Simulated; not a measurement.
## Energy ranking of Zr2GeW2 structures

Computed with an electronic-structure code, DFT PBE, scalar-relativistic, plane waves, PAW. Settings: cutoff 420 eV, Γ-centred meshes spaced at most about 0.3 Å⁻¹, and about 0.25 Å⁻¹ or finer for metals (2π included), Gaussian smearing. No spin polarisation.

The zero of energy is the elements' standard structures at the same level; no fitted shifts are applied.

Temperature and zero-point effects are left out. Only the structures computed here compete, so a lower one can exist. Spin–orbit coupling, which can matter for W, is left out.

Invented guesses were relaxed alike, and ends that match in structure were merged. ΔE counts from the first row. Coordination counts W or Zr atoms around Ge (for each partner element, those within 1.25 times its shortest distance or 1.15 times the sum of covalent radii, where it is the nearest in units of that sum or under 1.3; a plus sign parts groups by distance over the sum of covalent radii). The ends were matched against large subsets of the Crystallography Open Database and the Materials Project, so a missing match doesn't prove that a structure is unreported.

```json
{"#": "1", "reached from": "Ti2ReB2 type (P4/mbm)", "type and space group": "P4/mbm (No. 127)", "atoms": "10", "Å³/atom": "19.6", "coordination": "Ge 4+8", "ΔE (meV/atom)": "0", "gap on mesh (eV)": "0.00", "in databases": "no match"}
{"#": "2", "reached from": "TlNi2S2 type (I4/mmm)", "type and space group": "I4/mmm (No. 139)", "atoms": "5", "Å³/atom": "21.9", "coordination": "Ge 16", "ΔE (meV/atom)": "916", "gap on mesh (eV)": "0.00", "in databases": "no match"}
{"#": "3", "reached from": "random cell", "type and space group": "P-3m1 (No. 164)", "atoms": "5", "Å³/atom": "27.2", "coordination": "Ge 2+6", "ΔE (meV/atom)": "1072", "gap on mesh (eV)": "0.00", "in databases": "no match"}
{"#": "4", "reached from": "random cell", "type and space group": "P6/mmm (No. 191)", "atoms": "5", "Å³/atom": "29.9", "coordination": "Ge 2", "ΔE (meV/atom)": "1176", "gap on mesh (eV)": "0.00", "in databases": "no match"}
```

The lowest: Space group P4/mbm (No. 127), tetragonal, a = 6.650 Å, c = 4.437 Å. Zr is surrounded by 6 W at 2.87–3.02 Å, 1 Zr at 3.27 Å, 4 Ge at 3.31 Å and 4 Zr at 3.48 Å; Ge has 4 W at 2.60 Å and 8 Zr at 3.31 Å; around W lie 1 W at 2.48 Å, 2 Ge at 2.60 Å and 6 Zr at 2.87–3.02 Å. Its energy over the elements is +0.17 eV/atom. It can't be a ground state, since the elements alone are lower. An observed structure of this formula, if there is one, may be missing.

```yaml
crystal:
  lattice:
    - [6.65029, 0.00000, 0.00000]
    - [0.00000, 6.65029, 0.00000]
    - [0.00000, 0.00000, 4.43703]
  atoms:
    - { symbol: Zr, position: [0.82623, 0.67377, 0.50000] }
    - { symbol: Zr, position: [0.32623, 0.82623, 0.50000] }
    - { symbol: Zr, position: [0.17377, 0.32623, 0.50000] }
    - { symbol: Zr, position: [0.67377, 0.17377, 0.50000] }
    - { symbol: Ge, position: [0.50000, 0.50000, 0.00000] }
    - { symbol: Ge, position: [0.00000, 0.00000, 0.00000] }
    - { symbol: W, position: [0.13198, 0.63199, 0.00000] }
    - { symbol: W, position: [0.63199, 0.86801, 0.00000] }
    - { symbol: W, position: [0.36801, 0.13198, 0.00000] }
    - { symbol: W, position: [0.86801, 0.36801, 0.00000] }
```

The second: Space group I4/mmm (No. 139), tetragonal, a = 4.306 Å, c = 11.795 Å. Zr is surrounded by 4 W at 2.79 Å, 4 Zr at 3.05 Å and 4 Ge at 3.65 Å; Ge is surrounded by 8 W at 3.26 Å and 8 Zr at 3.65 Å; around W lie 1 W at 2.34 Å, 4 Zr at 2.79 Å and 4 Ge at 3.26 Å. Counting W or Zr atoms around Ge, the first has Ge 4+8 and the second has Ge 16. Cells relaxed within their symmetry can be saddle points.

```
Zr Ge W
1.0
    -2.15324    2.15324    5.89740
     2.15324   -2.15324    5.89740
     2.15324    2.15324   -5.89740
Zr Ge W
2 1 2
Direct
  0.75000 0.25000 0.50000
  0.25000 0.75000 0.50000
  0.00000 0.00000 0.00000
  0.40096 0.40096 0.00000
  0.59904 0.59904 0.00000
```

Some types were kept out of the candidates beforehand, so the set may lack a known form.
